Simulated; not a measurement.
The elements of this relaxed trial crystal are hidden behind letters.

```
lattice vectors (Å)
   4.2828    0.0000    0.0000
   0.0000    4.2828    0.0000
   0.0000    0.0000   12.0665
fractional positions
X 0.5000 0.5000 0.5000
Z 0.0000 0.0000 0.7478
Z 0.0000 0.0000 0.2522
Z 0.5000 0.5000 0.0000
Q 0.0000 0.0000 0.5000
Q 0.5000 0.5000 0.2622
Q 0.0000 0.0000 0.0000
Q 0.5000 0.5000 0.7378
```

The calculation used DFT PBE, scalar-relativistic, plane waves, PAW. Settings of the last relaxation (8-atom cell): 420 eV, 10×10×4 k points, Gaussian smearing of 0.10 eV, no spin polarisation.

```
Space group                                : P4/mmm (No. 123)
Conventional cell                          : a = 4.283 Å, c = 12.067 Å
Volume per atom                            : 27.67 Å³
Density                                    : 6.85 g/cm³
Formation energy                           : −0.24 eV/atom
Gap on the 10×10×4 mesh of the 8-atom cell : 0 eV (a metal)
```

Energies are uncorrected and count from the elements' standard states at the same level.

Question: X is a d-block element of period 4, Z is a d-block element of period 5 and Q is a p-block element of period 5. Which elements are they?

Answer: X = Zn, Z = Cd, Q = Te, so the formula is ZnCd3Te4. Density times volume gives a mean mass of 6.85 × 27.67/1.6605 = 114.1 u per atom, and this set has 114.1 u. Around Zn lie 6 Te at 2.87–3.03 Å; Cd on a site of symmetry 4mm has 6 Te at 2.99–3.04 Å; around Te on a site of symmetry 4/mmm lie 2 Cd at 2.99 Å and 4 Zn at 3.03 Å; 3 more sites not described. Other sets within the hints have nearly the same mass, so mass alone doesn't settle it; this one was computed.

Spin–orbit coupling, which can matter for Te, is left out. Symmetry constrained the relaxation, so the result can be a saddle point. Another cell of ZnCd3Te4 relaxed alike, in P-43m, lies 217 meV/atom lower, so this cell isn't the stable form at this level.

Wall time of the runs with 8 atoms in the input, where recorded: PBE single point, 15 s; PBE cell relaxation (2 runs), 89 s to 6.5 min each. They ran on one thread of Intel Xeon at 2.7 GHz. Launch command: `dft run input.yaml --threads 1 --pin off --max-ram 2560MiB --backend cpu --events-out ev --progress --plain --runs-dir out`. The times give a sense of scale, and aren't a controlled comparison. The hosts were shared, and the program was a development build.
